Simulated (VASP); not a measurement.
# CaO in VASP: relaxation of the atoms with LDA

Aim: the relaxation of the atoms of CaO with LDA.

Everything below comes from runs of VASP 6.6.1. Logs are shortened: lines on timing, memory, paths and dates and some standing lists are left out, and cuts for length are marked.

### Step 1. The structure

The cell holds a slab with vacuum, 16 atoms: a = 3.336 Å, b = 4.718 Å, c = 25.676 Å, α = 90.00°, β = 90.00°, γ = 90.00°.

The cell was built by a generator and needn't be a form met in nature.

### Step 2. Relaxation of the atoms, LDA

Contents of INCAR:

```
SYSTEM = CaO
PREC = Accurate
ENCUT = 520
EDIFF = 1E-6
ISMEAR = 0
SIGMA = 0.03
LREAL = .False.
LASPH = .True.
NELM = 120
ALGO = Normal
ISIF = 2
LWAVE = .False.
LCHARG = .False.
LDIPOL = .True.
IDIPOL = 3
DIPOL = 0.5 0.5 0.500
GGA = CA
IBRION = 2
NSW = 90
EDIFFG = -0.01
KPAR = 4
```

Contents of KPOINTS:

```
Automatic mesh
0
Gamma
  8 6 1
  0 0 0
```

Contents of POSCAR:

```
CaO
1.0
    3.3359035100      0.0000000000      0.0000000000
    0.0000000000      4.7176800000      0.0000000000
    0.0000000000      0.0000000000     25.6756658200
Ca O
8 8
Direct
    0.0000000000      0.0000000000      0.2726316800
    0.5000000000      0.5000000000      0.3375946100
    0.0000000000      0.0000000000      0.4025575300
    0.5000000000      0.5000000000      0.4675204600
    0.0000000000      0.0000000000      0.5324795400
    0.5000000000      0.5000000000      0.5974424700
    0.0000000000      0.0000000000      0.6624053900
    0.5000000000      0.5000000000      0.7273683200
    0.0000000000      0.5000000000      0.2726316800
    0.5000000000      0.0000000000      0.3375946100
    0.0000000000      0.5000000000      0.4025575300
    0.5000000000      0.0000000000      0.4675204600
    0.0000000000      0.5000000000      0.5324795400
    0.5000000000      0.0000000000      0.5974424700
    0.0000000000      0.5000000000      0.6624053900
    0.5000000000      0.0000000000      0.7273683200
```

Potentials or basis: VASP PAW LDA potentials, release 64 (Ca_sv, O).

Command:

```
cat potpaw_LDA.64/Ca_sv/POTCAR potpaw_LDA.64/O/POTCAR > POTCAR
mpirun -np 4 vasp_std > vasp.out
```

OUTCAR:

```text
SYSTEM = CaO
   PREC = Accurate
   ENCUT = 520
   EDIFF = 1E-6
   ISMEAR = 0
   LREAL = .False.
   LASPH = .True.
   NELM = 120
   ISIF = 2
   GGA = CA
   IBRION = 2
   NSW = 90
   EDIFFG = -0.01

 ion  position               nearest neighbor table
   1  0.000  0.000  0.273-   9 2.36   9 2.36  10 2.36  10 2.36
   2  0.500  0.500  0.338-  10 2.36  10 2.36  11 2.36  11 2.36   9 2.36   9 2.36
   3  0.000  0.000  0.403-  11 2.36  11 2.36  10 2.36  10 2.36  12 2.36  12 2.36
   4  0.500  0.500  0.468-  13 2.36  13 2.36  12 2.36  12 2.36  11 2.36  11 2.36
   5  0.000  0.000  0.532-  12 2.36  12 2.36  13 2.36  13 2.36  14 2.36  14 2.36
   6  0.500  0.500  0.597-  14 2.36  14 2.36  15 2.36  15 2.36  13 2.36  13 2.36
   7  0.000  0.000  0.662-  15 2.36  15 2.36  14 2.36  14 2.36  16 2.36  16 2.36
   8  0.500  0.500  0.727-  16 2.36  16 2.36  15 2.36  15 2.36
   9  0.000  0.500  0.273-   1 2.36   1 2.36   2 2.36   2 2.36
  10  0.500  0.000  0.338-   2 2.36   2 2.36   3 2.36   3 2.36   1 2.36   1 2.36
  11  0.000  0.500  0.403-   3 2.36   3 2.36   2 2.36   2 2.36   4 2.36   4 2.36
  12  0.500  0.000  0.468-   5 2.36   5 2.36   4 2.36   4 2.36   3 2.36   3 2.36
  13  0.000  0.500  0.532-   4 2.36   4 2.36   5 2.36   5 2.36   6 2.36   6 2.36
  14  0.500  0.000  0.597-   6 2.36   6 2.36   7 2.36   7 2.36   5 2.36   5 2.36
  15  0.000  0.500  0.662-   7 2.36   7 2.36   6 2.36   6 2.36   8 2.36   8 2.36
  16  0.500  0.000  0.727-   8 2.36   8 2.36   7 2.36   7 2.36

  LATTYP: Found a simple orthorhombic cell.
 ALAT       =     3.3359035100
 B/A-ratio  =     1.4142135664
 C/A-ratio  =     7.6967651322

  Lattice vectors:

 A1 = (   3.3359035100,   0.0000000000,   0.0000000000)
 A2 = (   0.0000000000,   4.7176800000,   0.0000000000)
 A3 = (   0.0000000000,   0.0000000000,  25.6756658200)

Analysis of symmetry for initial positions (statically):
=====================================================================
 Subroutine PRICEL returns:
 Original cell was already a primitive cell.

 Routine SETGRP: Setting up the symmetry group for a
 simple orthorhombic supercell.

 Subroutine GETGRP returns: Found  8 space group operations
 (whereof  4 operations were pure point group operations)
 out of a pool of  8 trial point group operations.

The static configuration has the point symmetry C_2v.
 The point group associated with its full space group is D_2h.

Analysis of symmetry for dynamics (positions and initial velocities):
=====================================================================
 Subroutine PRICEL returns:
 Original cell was already a primitive cell.

 Routine SETGRP: Setting up the symmetry group for a
 simple orthorhombic supercell.

 Subroutine GETGRP returns: Found  8 space group operations
 (whereof  4 operations were pure point group operations)
 out of a pool of  8 trial point group operations.

The dynamic configuration has the point symmetry C_2v.
 The point group associated with its full space group is D_2h.

 Subroutine INISYM returns: Found  8 space group operations
 (whereof  4 operations are pure point group operations),
 and found     1 'primitive' translations

----------------------------------------------------------------------------------------

                                     Primitive cell

  volume of cell :     404.0766

  direct lattice vectors                    reciprocal lattice vectors
     3.335903510  0.000000000  0.000000000     0.299768862  0.000000000  0.000000000
     0.000000000  4.717680000  0.000000000     0.000000000  0.211968595  0.000000000
     0.000000000  0.000000000 25.675665820     0.000000000  0.000000000  0.038947383

  length of vectors
     3.335903510  4.717680000 25.675665820     0.299768862  0.211968595  0.038947383

  position of ions in fractional coordinates (direct lattice)
     0.000000000  0.000000000  0.272631680
     0.500000000  0.500000000  0.337594610
     0.000000000  0.000000000  0.402557530
     0.500000000  0.500000000  0.467520460
     0.000000000  0.000000000  0.532479540
     0.500000000  0.500000000  0.597442470
[... 8 lines left out ...]
     0.000000000  0.500000000  0.662405390
     0.500000000  0.000000000  0.727368320

  ion indices of the primitive-cell ions
   primitive index   ion index
                 1           1
                 2           2
[... 73 lines left out ...]
   ISTART =      0    job   : 0-new  1-cont  2-samecut
   ICHARG =      2    charge: 1-file 2-atom 10-const
   ISPIN  =      1    spin polarized calculation?
   LNONCOLLINEAR =      F non collinear calculations
   LSORBIT =      F    spin-orbit coupling
   LASPH  =      T    aspherical Exc in radial PAW
   ENCUT  =  520.0 eV  38.22 Ry    6.18 a.u.   6.20  8.77 47.74*2*pi/ulx,y,z
   NELM   =    120;   NELMIN=  2; NELMDL= -5     # of ELM steps
   EDIFF  = 0.1E-05   stopping-criterion for ELM
   LREAL  =      F    real-space projection
   EDIFFG = -.1E-01   stopping-criterion for IOM
   NSW    =     90    number of steps for IOM
   IBRION =      2    ionic relax: 0-MD 1-quasi-New 2-CG
   NFREE  =      1    steps in history (QN), initial steepest desc. (CG)
   ISIF   =      2    stress and relaxation
   ISYM   =      2    0-nonsym 1-usesym 2-fastsym
   POTIM  = 0.5000    time-step for ionic-motion
   TEBEG  =    0.0;   TEEND  =   0.0 temperature during run
   PSTRESS=    0.0 pullay stress
   NELECT =     128.0000    total number of electrons
   NUPDOWN=      -1.0000    fix difference up-down
   EMIN   =  10.00;   EMAX   =-10.00  energy-range for DOS
   EFERMI =   0.00;   METHOD = LEGACY
   ISMEAR =     0;   SIGMA  =   0.03  broadening in eV -4-tet -1-fermi 0-gaus
   EFERMI_NEDOS =   21; number of points for ismear=-14 and -15
   IALGO  =     38    algorithm
   IMIX   =      4    mixing-type and parameters
     AMIX     =   0.40;   BMIX     =  1.00
     AMIX_MAG =   1.60;   BMIX_MAG =  1.00
  volume/ion in A,a.u.               =      25.25       170.43
  Fermi-wavevector in a.u.,A,eV,Ry     =   1.115981  2.108899 16.944891  1.245414
  Thomas-Fermi vector in A             =   2.252591
   LORBIT       =      0    0 simple, 1 ext, 2 COOP (PROOUT), +10 PAW based schemes
   GGA     = CA    functional components
   LHFCALC =     F    Hartree Fock is set to
   AEXX    =    0.0000 exact exchange contribution
   IVDW    =     0    specifies the selected vdW correction
   LEPSILON=     F    determine dielectric tensor
   LRPA    =     F    only Hartree local field effects (RPA)
 conjugate gradient relaxation of ions
 non-spin polarized calculation
 Gauss-broadening in eV      SIGMA  =   0.03
  energy-cutoff  :      520.00
  volume of cell :      404.08
 maximum number of plane-waves:     10923
 NGX is ok and might be reduce to    28
   NGX = 13   NGY = 17   NGZ = 95

--------------------------------------- Ionic step        1  -------------------------------------------

 number of electron     128.0000038 magnetization

 Free energy of the ion-electron system (eV)
  ---------------------------------------------------
  ext. energy  EPLUGINS =         0.00000000
  ---------------------------------------------------
  free energy    TOTEN  =      -109.95342181 eV

  energy without entropy =     -109.95342181  energy(sigma->0) =     -109.95342181

 E-fermi :   0.0813     XC(G=0):  -6.5480

 val. band max:       -0.1361227520   @ k =   0.0000   0.0000   0.0000
 cond. band min:       1.9351774808   @ k =   0.0000   0.0000   0.0000
 fundamental gap:      2.0713002328
 Fermi energy:         0.0812932797

 k-point     1 :       0.0000    0.0000    0.0000
  band No.  band energies     occupation
      1     -39.1139      2.00000
      2     -39.1139      2.00000
      3     -37.9642      2.00000
      4     -37.9373      2.00000
      5     -37.8274      2.00000
      6     -37.7615      2.00000
[... 1712 lines left out ...]
  FREE ENERGIE OF THE ION-ELECTRON SYSTEM (eV)
  ---------------------------------------------------
  free  energy   TOTEN  =      -110.2668087136 eV

  energy  without entropy=     -110.2668087136  energy(sigma->0) =     -110.26680871

[... ionic steps 4 to 14 ...]

--------------------------------------- Ionic step       15  -------------------------------------------

 number of electron     128.0000012 magnetization

------------------------ aborting loop because EDIFF is reached ----------------------------------------
[... 45 lines left out ...]
--------------------------------------- Ionic step       16  -------------------------------------------

 number of electron     128.0000012 magnetization

 dipolmoment           0.000000      0.000000      0.000000 electrons x Angstroem

------------------------ aborting loop because EDIFF is reached ----------------------------------------

  FORCE on cell =-STRESS in cart. coord.  units (eV):
  Direction    XX          YY          ZZ          XY          YZ          ZX
  --------------------------------------------------------------------------------------
  -------------------------------------------------------------------------------------
  Total        4.9406353     -8.1892883     -0.3001779      0.0000000      0.0000000      0.0000000
  in kB       19.5897865    -32.4708059     -1.1902156      0.0000000      0.0000000      0.0000000
  external PRESSURE =      -4.6904117 kB  Pullay stress =       0.0000000 kB
[... 37 lines left out ...]
--------------------------------------- Ionic step       17  -------------------------------------------

 number of electron     128.0000010 magnetization

 dipolmoment           0.000000      0.000000     -0.000000 electrons x Angstroem

 Free energy of the ion-electron system (eV)
  ---------------------------------------------------
  ext. energy  EPLUGINS =         0.00000000
  ---------------------------------------------------
  free energy    TOTEN  =      -110.29149225 eV

  energy without entropy =     -110.29149225  energy(sigma->0) =     -110.29149225

 E-fermi :  -0.1156     XC(G=0):  -6.4683

 val. band max:       -0.3791861039   @ k =   0.0000   0.0000   0.0000
 cond. band min:       2.0010945943   @ k =   0.0000   0.0000   0.0000
 fundamental gap:      2.3802806982
 Fermi energy:        -0.1156025208

 k-point     1 :       0.0000    0.0000    0.0000
  band No.  band energies     occupation
      1     -38.7567      2.00000
      2     -38.7567      2.00000
      3     -37.9052      2.00000
      4     -37.8941      2.00000
      5     -37.6474      2.00000
      6     -37.5687      2.00000
[... 1569 lines left out ...]
     75       5.7924      0.00000
     76       5.7924      0.00000

------------------------ aborting loop because EDIFF is reached ----------------------------------------

 vacuum level on the upper side and lower side of the slab       (xc-potential included)        -0.006        -0.006

  FORCE on cell =-STRESS in cart. coord.  units (eV):
  Direction    XX          YY          ZZ          XY          YZ          ZX
  --------------------------------------------------------------------------------------
  -------------------------------------------------------------------------------------
  Total        4.9779760     -8.1512288     -0.1370909      0.0000000      0.0000000      0.0000000
  in kB       19.7378436    -32.3198986     -0.5435700      0.0000000      0.0000000      0.0000000
  external PRESSURE =      -4.3752083 kB  Pullay stress =       0.0000000 kB
[... 31 lines left out ...]
  FREE ENERGIE OF THE ION-ELECTRON SYSTEM (eV)
  ---------------------------------------------------
  free  energy   TOTEN  =      -110.2914922504 eV

  energy  without entropy=     -110.2914922504  energy(sigma->0) =     -110.29149225

 reached required accuracy - stopping structural energy minimisation

 vacuum level on the upper side and lower side of the slab         3.552         3.552
```

Wall time 33 min (4 MPI ranks of Intel Xeon 6975P-C (Granite Rapids), shared host); peak memory 0.65 GiB.

Results:

```yaml
Free_energy: -110.2915 eV
Energy_gained_by_relaxing: 21.1 meV/atom
Ionic_steps: 17
Largest_force_after_relaxing: 0.008 eV/Å
Band_gap_on_the_k_mesh: 2.38 eV, direct
```

Forces in eV/Å, atoms in the order of the input:
```
Ca   0.000  0.000  0.002
Ca   0.000  0.000 -0.008
Ca   0.000  0.000 -0.006
Ca   0.000  0.000  0.002
Ca   0.000  0.000 -0.002
Ca   0.000  0.000  0.006
Ca   0.000  0.000  0.008
Ca   0.000  0.000 -0.002
O    0.000  0.000  0.000
O    0.000  0.000  0.001
O    0.000  0.000 -0.002
O    0.000  0.000 -0.003
O    0.000  0.000  0.003
O    0.000  0.000  0.002
O    0.000  0.000 -0.001
O    0.000  0.000  0.000
```

Step by step:
```tsv
step	energy change (eV)	largest force (eV/Å)	pressure (GPa)
1	0.0000	1.0057	-1.74
2	-0.2173	0.5712	-1.39
3	-0.3134	0.3311	-0.76
4	-0.3286	0.1456	-0.65
5	-0.3286	0.1477	-0.64
6	-0.3341	0.0730	-0.64
7	-0.3351	0.1033	-0.64
8	-0.3351	0.0923	-0.64
9	-0.3363	0.0424	-0.63
10	-0.3367	0.0496	-0.61
11	-0.3371	0.0390	-0.59
12	-0.3371	0.0447	-0.59
13	-0.3374	0.0285	-0.57
14	-0.3377	0.0273	-0.51
15	-0.3379	0.0247	-0.48
16	-0.3379	0.0268	-0.47
17	-0.3381	0.0081	-0.44
```

Final structure:
```
Ca O
1.0
     3.33590    0.00000    0.00000
     0.00000    4.71768    0.00000
     0.00000    0.00000   25.67567
Ca O
8 8
Direct
  0.00000 0.00000 0.27616
  0.50000 0.50000 0.33535
  0.00000 0.00000 0.40316
  0.50000 0.50000 0.46717
  0.00000 0.00000 0.53283
  0.50000 0.50000 0.59684
  0.00000 0.00000 0.66465
  0.50000 0.50000 0.72384
  0.00000 0.50000 0.27797
  0.50000 0.00000 0.33418
  0.00000 0.50000 0.40418
  0.50000 0.00000 0.46632
  0.00000 0.50000 0.53368
  0.50000 0.00000 0.59582
  0.00000 0.50000 0.66582
  0.50000 0.00000 0.72203
```
